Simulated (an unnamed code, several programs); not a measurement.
Li3As in the BiF3-type structure, relaxed with r2SCAN in the unnamed code (plane waves, PAW): the symmetry is Fm-3m (No. 225, cubic); a = 6.108 Å in the conventional setting, 14.24 Å³ an atom. Around Li lie 4 Li at 2.64 Å and 4 As at 2.64 Å; around Li lie 8 Li at 2.64 Å and 6 As at 3.05 Å; around As lie 14 Li at 2.64–3.05 Å. The cell was then scaled with its shape and fractional coordinates held. Simulation only: spin-unpolarised, and no claim that this is the phase found in nature.

| V (Å³/atom) | E (meV/atom) |
| --- | --- |
| 13.386 | 7.36 |
| 14.240 | 0.00 |
| 14.667 | 1.53 |
| 15.095 | 5.93 |

(1) Pass a cubic E = c₀ + c₁u + c₂u² + c₃u³, with u = V − 14.347 Å³, through these points.

(2) Where is the minimum, and what bulk modulus follows?

(3) Predict the energy and the pressure at the withheld volume, 13.813 Å³.

Results:

(1) c₀ = 0.09, c₁ = +1.791, c₂ = 8.784, c₃ = -0.9900 (meV and Å³).

(2) dE/du = 0 at u = -0.100, so V₀ = 14.25 Å³. B = V₀ d²E/dV² = 14.25 × (2c₂ + 6c₃u) = 14.25 × 18.164 = 259 meV/Å³, and 1 meV/Å³ is 0.16022 GPa: 41 GPa. A third-order Birch-Murnaghan fit to all five points gives 14.25 Å³ and 41 GPa.

(3) With u = -0.534: E ≈ 1.79 meV and P = −dE/dV ≈ +1.35 GPa. The run gives 1.77 meV and, from its stress, +1.35 GPa.

Cost: 5 of the runs behind this (r2SCAN single point; inputs of 4 atoms) needed 1.6 to 1.9 s of wall time each (median 1.7 s), on 2 threads of Arm Neoverse V1. Launch command: `dft run input.yaml --threads 2 --pin off --max-ram 2764MiB --backend cpu --events-out ev --progress --plain --runs-dir out`. The hosts were shared with other jobs. The unnamed code was a development build.
